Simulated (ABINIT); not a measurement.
The system is NdN.

```
Nd N
1.0
     3.38628    0.00000    0.00000
    -1.69314    2.93260    0.00000
     0.00000    0.00000    3.30484
Nd N
1 1
Direct
  0.00000 0.00000 0.00000
  0.66667 0.33333 0.50000
```

The cell comes from a database or a generator and needn't be the stable form of this composition.

Base run:

```yaml
Program: ABINIT 10.8.3 (patched build)
Functional: PBE
Potentials_or_basis: JTH PAW PBE v2.0
Cutoff: 707 eV
k_mesh: 6 × 6 × 6
Occupations: gaussian, width 0.05 eV
Spin: collinear spin, ferromagnetic start
Starting_moments: "[3.0, 0.0] μB"
Hubbard_terms: Nd f U = 4 eV
```

Its results: band gap on the k mesh none (metal or under the smearing width); pressure 2.9 GPa; net moment 3.01 μB per cell; site moments Nd +3.01; N -0.05 μB.

Q: The run is repeated on the same cell with these changes: k mesh from 6 × 6 × 6 to 5 × 5 × 4. What comes out?

A: Band gap on the k mesh none (metal or under the smearing width); pressure 2.4 GPa; net moment 2.98 μB per cell; site moments Nd +3.01; N -0.06 μB.

Caveats: some runs use coarse meshes; the magnetic or orbital state may not be the lowest; spin-orbit coupling is left out, which moves the levels of the heavy elements.

Of two timed runs behind this (PBE+U single point; inputs of 2 atoms), the shorter took 90 s of wall time and the longer 4.8 min, on one thread of Intel Xeon 6975P-C (Granite Rapids). Launch command: `abinit run.abi > log 2>&1`. The hosts were shared with other jobs.
